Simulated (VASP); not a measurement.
Runs of VASP 6.6.1 on AgBr. All rows change the cell; the cell of one of them follows. Symmetry: Fm-3m, No. 225, cubic system. Conventional cell: a = 5.841 Å, b = 5.841 Å, c = 5.841 Å, α = 90.00°, β = 90.00°, γ = 90.00°. Around Ag (site symmetry m-3m) lie 6 Br at 2.92 Å. Br (site symmetry m-3m) is surrounded by 6 Ag at 2.92 Å. The cell was relaxed by an earlier calculation.

```tsv
cell	gap on the mesh (eV)	pressure (GPa)
PAW files, cutoff 600 eV	0.71	0.0
z stretched by +3 % at fixed volume, crystal datasets	(a)	0.1
PAW files, cutoff 800 eV	0.71	0.0
atom 1 (Ag) moved by [0.11547, 0.11547, 0.11547] A, PAW files	0.69	0.5
```

Alike in all rows: task electric field gradients; level PBE; potentials or basis VASP PAW PBE potentials, release 64 (Ag, Br); no spin polarisation; k mesh 13 × 13 × 13; cutoff (eV) 520; smearing fermi-dirac 0.03 eV.

Q: Fill in the values left out.

A: (a) 0.59.

Caveats: an odd mesh through Γ misses points on the zone boundary, where band edges often lie.

A k mesh can miss the band edges, and the runs leave out spin-orbit coupling on Ag, Br.

Cost: 4 timed runs behind this (inputs of 2 atoms) took 51 s to 2.1 min of wall time each, on one MPI rank of AMD EPYC 9R45 (Zen 5). Launch command: `mpirun -np 1 vasp_std > vasp.out`. The hosts were shared with other jobs.
